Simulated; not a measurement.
Cu Kα1 powder pattern (kinematic, no thermal factors).
2θ (°) (relative intensity): 18.58 (43), 26.39 (21), 31.49 (33), 33.60 (100), 36.81 (8), 37.67 (1), 41.54 (9), 42.31 (22), 53.69 (14), 54.33 (9), 57.42 (30), 57.92 (12), 58.65 (12), 61.38 (1), 64.16 (7), 65.73 (2), 67.43 (11), 70.63 (2), 70.73 (1), 72.14 (1), 76.95 (7), 78.01 (10), 80.43 (1), 81.35 (3), 86.44 (3), 88.91 (1)

The pattern is computed from a structure relaxed with DFT PBE, scalar-relativistic, plane waves, PAW. No spin polarisation. Its elements are Be, S.

Q: Give the structure.

A: BeS.
Space group I4cm (No. 108). a = 6.749 Å, b = 6.749 Å, c = 5.678 Å, α = 90.00°, β = 90.00°, γ = 90.00°
```
atom  site  symmetry       x       y       z
  Be    8c       ..m  0.8612  0.3612  0.1846
   S    8c       ..m  0.1578  0.3422  0.3154
```

A pattern alone doesn't exclude other cells with like lines; this is the one computed.

Another cell of BeS relaxed alike, in P6_3mc, lies 88 meV/atom lower, so this cell isn't the stable form at this level.

The cell was found from a structure generator's guess, not taken from experiment.

Wall time of the runs, where recorded: PBE cell relaxation (2 runs, 4 to 8 atoms), 12 to 46 s each; PBE single point (8 atoms), 3 min. They ran on one thread of Arm Neoverse V1. Each time covers all that its run computed. The hosts were shared with other jobs. The program was a development build.
